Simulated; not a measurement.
**Two states of GdHCl**

```
H Cl Gd
1.0
     1.90479    3.29919    0.00000
    -1.90479    3.29919    0.00000
    -1.90479    1.09973    9.31898
H Cl Gd
2 2 2
Direct
  0.19800 0.60400 0.59400
  0.80200 0.39600 0.40600
  0.38930 0.22140 0.16790
  0.61070 0.77860 0.83210
  0.11723 0.76554 0.35169
  0.88277 0.23446 0.64831
```

The numbers come from plane-wave PAW DFT: HSE06, 420 eV, 6×6×6 Γ-centred k points, gaussian occupations (width 0.045 eV). Nothing was relaxed.

State A: Gd5 up, Gd6 down (collinear spin). State B: Gd5 up, Gd6 up (collinear spin).

Problem. Which state is lower, and how do they differ?

Solution. State A is lower by 7.1 meV an atom at zero smearing. So small a gap isn't resolved on this mesh where a state is a metal.

| state | free energy (meV/atom) | largest moment in a small sphere (μB) | net moment (μB/cell) | gap on mesh (eV) | pressure (GPa) | largest force (eV/Å) |
| --- | --- | --- | --- | --- | --- | --- |
| A | 0.0 | 6.92 | 0.00 | metal | 0.5 | 0.26 |
| B | 7.2 | 6.88 | 14.06 | metal | 0.5 | 0.17 |

Origin: a known structure type with other elements, at an estimated volume, so it need not be a known compound. Caveats: the k mesh is coarse if the cell is a metal; the exchange threshold is loose for a stress; the SCF threshold is loose for a stress.

Cost: of two timed runs behind this (inputs of 6 atoms), the shorter needed 9.3 min of wall time and the longer 13 min, on 2 threads of Intel Xeon Platinum 8259CL (Skylake/Cascade Lake). Launch command: `dft run input.yaml --threads 2 --pin off --max-ram 5120MiB --backend cpu --events-out ev --progress --plain --runs-dir out`. The hosts were shared with other jobs. The program was a development build.
